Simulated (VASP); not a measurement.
# Si: gap at finite temperature by random displaced supercells

Si, Fd-3m (no. 227), 2 atoms in the cell. PBE, Monte Carlo sampling of harmonic displacements in a supercell; PAW potentials Si (PBE set).

Variation: 12 random structures at 300.0 K, classical statistics; Supercell: 3 × 3 × 3; Temperature of the samples (K): 300.

## Input

INCAR.step1:
```
SYSTEM = Si
PREC = Accurate ; ENCUT = 300
EDIFF = 1E-8 ; LREAL = .FALSE.
LASPH = .TRUE. ; LWAVE = .FALSE.
LCHARG = .FALSE. ; ALGO = Normal
NELM = 100 ; ISMEAR = 0
SIGMA = 0.01 ; EFERMI = MIDGAP
GGA = PE ; IBRION = 2
ISIF = 3 ; NSW = 60
EDIFFG = -0.001
```

INCAR.step2:
```
SYSTEM = Si
PREC = Accurate ; ENCUT = 300
EDIFF = 1E-7 ; LREAL = .FALSE.
LASPH = .TRUE. ; LWAVE = .FALSE.
LCHARG = .FALSE. ; ALGO = Normal
NELM = 100 ; ISMEAR = 0
SIGMA = 0.01 ; EFERMI = MIDGAP
GGA = PE ; IBRION = 6
NFREE = 2 ; POTIM = 0.015
NSW = 1 ; PHON_LMC = .TRUE.
PHON_NSTRUCT = 12 ; TEBEG = 300.0
PHON_LBOSE = .FALSE. ; KPAR = 2
```

INCAR.step3:
```
SYSTEM = Si
PREC = Normal ; ENCUT = 300
EDIFF = 1E-6 ; LREAL = Auto
LASPH = .TRUE. ; LWAVE = .FALSE.
LCHARG = .FALSE. ; ALGO = Normal
NELM = 100 ; ISMEAR = 0
SIGMA = 0.01 ; EFERMI = MIDGAP
GGA = PE ; NCORE = 2
NBANDS = 132
```

KPOINTS.step1:
```
k-points
0
Gamma
  10 10 10
```

KPOINTS.step2:
```
Automatic mesh
0
Gamma
  2 2 2
  0 0 0
```

POSCAR.step1:
```
Si
1.0
    0.0000000000      2.7218511865      2.7218511865
    2.7218511865      0.0000000000      2.7218511865
    2.7218511865      2.7218511865      0.0000000000
Si
2
Direct
    0.5000000000      0.5000000000      0.5000000000
    0.7500000000      0.7500000000      0.7500000000
```

POSCAR.step2:
```
Si
 1.0000000000000000
     0.0000000000000000    8.1993077862449724    8.1993077862449724
     8.1993077862449724    0.0000000000000000    8.1993077862449724
     8.1993077862449724    8.1993077862449724    0.0000000000000000
 Si
  54
Direct
  0.1666666666666667  0.1666666666666667  0.1666666666666667
  0.1666666666666667  0.1666666666666667  0.4999999999999999
  0.1666666666666667  0.1666666666666667  0.8333333333333334
  0.1666666666666666  0.4999999999999998  0.1666666666666667
  0.1666666666666668  0.5000000000000000  0.4999999999999998
  0.1666666666666667  0.5000000000000000  0.8333333333333334
  0.1666666666666667  0.8333333333333334  0.1666666666666667
  0.1666666666666665  0.8333333333333334  0.5000000000000000
  0.1666666666666667  0.8333333333333334  0.8333333333333334
  0.4999999999999998  0.1666666666666666  0.1666666666666667
  0.5000000000000000  0.1666666666666668  0.4999999999999998
  0.5000000000000000  0.1666666666666667  0.8333333333333334
  0.4999999999999999  0.4999999999999999  0.1666666666666667
  0.4999999999999999  0.4999999999999999  0.4999999999999999
  0.4999999999999999  0.4999999999999999  0.8333333333333335
  0.4999999999999999  0.8333333333333334  0.1666666666666667
  0.4999999999999998  0.8333333333333334  0.5000000000000000
  0.5000000000000000  0.8333333333333334  0.8333333333333334
  0.8333333333333334  0.1666666666666667  0.1666666666666667
  0.8333333333333334  0.1666666666666665  0.5000000000000000
  0.8333333333333334  0.1666666666666667  0.8333333333333334
  0.8333333333333334  0.4999999999999999  0.1666666666666667
  0.8333333333333334  0.4999999999999998  0.5000000000000000
  0.8333333333333334  0.5000000000000000  0.8333333333333334
  0.8333333333333334  0.8333333333333334  0.1666666666666667
  0.8333333333333334  0.8333333333333334  0.5000000000000000
  0.8333333333333334  0.8333333333333334  0.8333333333333334
  0.2500000000000000  0.2500000000000000  0.2500000000000000
  0.2500000000000000  0.2500000000000000  0.5833333333333334
  0.2500000000000000  0.2500000000000000  0.9166666666666666
  0.2500000000000000  0.5833333333333334  0.2500000000000000
  0.2500000000000000  0.5833333333333334  0.5833333333333334
  0.2500000000000000  0.5833333333333334  0.9166666666666666
  0.2500000000000000  0.9166666666666666  0.2500000000000000
  0.2500000000000000  0.9166666666666666  0.5833333333333334
  0.2500000000000000  0.9166666666666666  0.9166666666666666
  0.5833333333333334  0.2500000000000000  0.2500000000000000
  0.5833333333333334  0.2500000000000000  0.5833333333333334
  0.5833333333333334  0.2500000000000000  0.9166666666666666
  0.5833333333333334  0.5833333333333334  0.2500000000000000
  0.5833333333333334  0.5833333333333334  0.5833333333333334
  0.5833333333333334  0.5833333333333334  0.9166666666666666
  0.5833333333333334  0.9166666666666666  0.2500000000000000
  0.5833333333333334  0.9166666666666666  0.5833333333333334
  0.5833333333333334  0.9166666666666666  0.9166666666666666
  0.9166666666666666  0.2500000000000000  0.2500000000000000
  0.9166666666666666  0.2500000000000000  0.5833333333333334
  0.9166666666666666  0.2500000000000000  0.9166666666666666
  0.9166666666666666  0.5833333333333334  0.2500000000000000
  0.9166666666666666  0.5833333333333334  0.5833333333333334
  0.9166666666666666  0.5833333333333334  0.9166666666666666
  0.9166666666666666  0.9166666666666666  0.2500000000000000
  0.9166666666666666  0.9166666666666666  0.5833333333333334
  0.9166666666666666  0.9166666666666666  0.9166666666666666
```

Commands (each step's output is kept before the next begins; the step before writes the POSCAR.T files):
```
cat potpaw_PBE.64/Si/POTCAR > POTCAR
cp INCAR.step1 INCAR
cp KPOINTS.step1 KPOINTS
cp POSCAR.step1 POSCAR
mpirun -np 8 vasp_std > vasp.out
cp CONTCAR POSCAR
cp INCAR.step2 INCAR
cp KPOINTS.step2 KPOINTS
cp POSCAR.step2 POSCAR
mpirun -np 8 vasp_std > vasp.out
cp INCAR.step3 INCAR
mpirun -np 8 vasp_std > vasp.out
cp POSCAR.T=300.10 POSCAR
mpirun -np 8 vasp_std > vasp.out
cp POSCAR.T=300.1 POSCAR
mpirun -np 8 vasp_std > vasp.out
cp POSCAR.T=300.11 POSCAR
mpirun -np 8 vasp_std > vasp.out
cp POSCAR.T=300.12 POSCAR
mpirun -np 8 vasp_std > vasp.out
cp POSCAR.T=300.2 POSCAR
mpirun -np 8 vasp_std > vasp.out
cp POSCAR.T=300.3 POSCAR
mpirun -np 8 vasp_std > vasp.out
cp POSCAR.T=300.4 POSCAR
mpirun -np 8 vasp_std > vasp.out
cp POSCAR.T=300.5 POSCAR
mpirun -np 8 vasp_std > vasp.out
cp POSCAR.T=300.6 POSCAR
mpirun -np 8 vasp_std > vasp.out
cp POSCAR.T=300.7 POSCAR
mpirun -np 8 vasp_std > vasp.out
cp POSCAR.T=300.8 POSCAR
mpirun -np 8 vasp_std > vasp.out
cp POSCAR.T=300.9 POSCAR
mpirun -np 8 vasp_std > vasp.out
```

## Result

- Mean change of the gap (meV): -59
- Standard error (meV): 3

Gap at the supercell's Gamma point:

| sample | averaged edges (eV) | extreme levels (eV) | change (meV) |
|---|---|---|---|
| 1 | 0.703 | 0.583 | -54.1 |
| 2 | 0.690 | 0.575 | -67.2 |
| 3 | 0.675 | 0.514 | -81.6 |
| 4 | 0.694 | 0.492 | -62.8 |
| 5 | 0.707 | 0.531 | -49.8 |
| 6 | 0.705 | 0.565 | -52.3 |
| 7 | 0.687 | 0.547 | -70.3 |
| 8 | 0.705 | 0.612 | -52.3 |
| 9 | 0.689 | 0.542 | -67.7 |
| 10 | 0.704 | 0.565 | -53.5 |
| 11 | 0.696 | 0.569 | -61.4 |
| 12 | 0.718 | 0.548 | -38.6 |

Limits: The shift is that of supercells of 54 atoms and isn't converged in their size; A dozen random samples leave the standard error given; the gap is that between states which the supercell folds onto Gamma, and can miss the true band edges.

VASP 6.6.1 took 749 s on 8 cores (Intel Xeon 6975P-C (Granite Rapids)), a shared host.
